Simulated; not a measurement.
**Relaxing Sb2Os**

Computed with an electronic-structure code, DFT PBE, scalar-relativistic, plane waves, PAW.

Sb2Os was placed on the sites of a reported Li2Pt cell (P6/mmm, No. 191), with Os in place of Pt, Sb in place of Li, at a guessed volume.

Input of the last, converged step (default PAW datasets):

```yaml
crystal:
  lattice:
    - [4.8837099255, 0.0, 0.0]
    - [-2.4418549627, 4.2294168603, 0.0]
    - [0.0, 0.0, 3.1045282508]
  atoms:
    - { symbol: Sb, position: [0.3333333333, 0.6666666667, 0.5] }
    - { symbol: Sb, position: [0.6666666667, 0.3333333333, 0.5] }
    - { symbol: Os, position: [0.0, 0.0, 0.0] }
basis:
  ecutwfc: 420
kpoints:
  mp_grid: { grid: [12, 12, 14] }
hamiltonian:
  xc: pbe
scf:
  occupations: { method: gaussian, width: 0.1 }
output:
  forces: true
  stress: true
  eigenvalues: true
relax:
  adjacent_minimum: "off"
  f_tol: 0.01
  max_steps: 80
  cell: { stress_tol: 0.05 }
```

Launched as:

```bash
dft run input.yaml --threads 1 --pin off --max-ram 2560MiB --backend cpu --events-out ev --progress --plain --runs-dir out
```

Time: 110 s on 1 thread of Arm Neoverse V1, on a shared host, peak memory 0.5 GiB.

The program printed at the end:

```
SCF converged after 9 iterations
Free energy (F): -24349.682976 eV
Harris-Foulkes:  -24349.682976 eV  (|F-HF|=3.64e-12)
Internal energy: -24349.660710 eV  (E = F + TS)
E sigma→0 (E₀):  -24349.671843 eV
Entropy (-TS):   -0.022266 eV (-7.422 meV/atom)
Fermi energy:    15.303112 eV
--- Per-component energies (eV) ---
  E_band       = -401.265127
  E_kinetic    = 979.459690
  E_local      = -3758.729287  (includes V_loc(G=0)·N_el)
  E_nonlocal   = 722.264263
  E_hartree    = 1664.497091
  E_xc         = -543.084450
  E_vxc        = -475.730423  (∫ρ·V_xc dr)
  E_paw        = -18162.090533  (= ΣΔE_a)
  E_vpaw       = -1197.523480  (= ΣTr[D̂ρ^β])
  E_aug_tail   = -0.000070  (compensation charges beyond the density's cutoff)
  E_ewald      = -5251.977413
  E_smearing   = -0.022266  (= −TS)
  E_closure    =  0.000000  (closes the sum)
  Σ components = -24349.682976   (vs F -24349.682976, Δ=0.00e0)
--- Forces (eV/Å), atoms counted from 1 ---
  atom   1  Sb     0.00000000     0.00000000     0.00000000
  atom   2  Sb     0.00000000     0.00000000     0.00000000
  atom   3  Os     0.00000000     0.00000000     0.00000000
  max |Σ_I F_I| component: 9.25e-17 eV/Å
--- Stress (GPa, compression-positive) ---
        0.015594       0.000000       0.000000
        0.000000       0.015594       0.000000
        0.000000       0.000000      -0.016131
  P = ⅓ Tr σ = 0.0050 GPa (0.050 kbar)
--- Relaxed structure (6 steps of the walk, 5 accepted, 1 SCFs on fresh bases) ---
  F+E_penalty+E_count = -24349.68297564 eV   max|allowed force component| = 2.220e-16 eV/Å   (the final SCF, on the basis selected at the relaxed cell)
  cell:  # Å, volume = 65.1540 Å³
    - [5.061100, 0.000000, 0.0]
    - [-2.530550, 4.383042, 0.0]
    - [0.0, 0.0, 2.937113]
  atoms:
    - { symbol: Sb, position: [0.333333, 0.666667, 0.5] }
    - { symbol: Sb, position: [0.666667, 0.333333, 0.5] }
    - { symbol: Os, position: [0.000000, 0.000000, 0.0] }
```

Total energies depend on the potentials used, so only differences within one code and one set of settings carry meaning.

The result has space group P6/mmm (No. 191). Around Sb lie 5 Sb at 2.92–2.94 Å and 6 Os at 3.27 Å; around Os lie 2 Os at 2.94 Å and 12 Sb at 3.27 Å.

Against the elements it lies at 1.28 eV/atom. Energies over the elements count from the elements' standard structures at the same level, with no empirical corrections.

For metals, differences of a few meV/atom aren't resolved. Spin–orbit coupling is left out.

A structure relaxed within its symmetry needn't be a true minimum.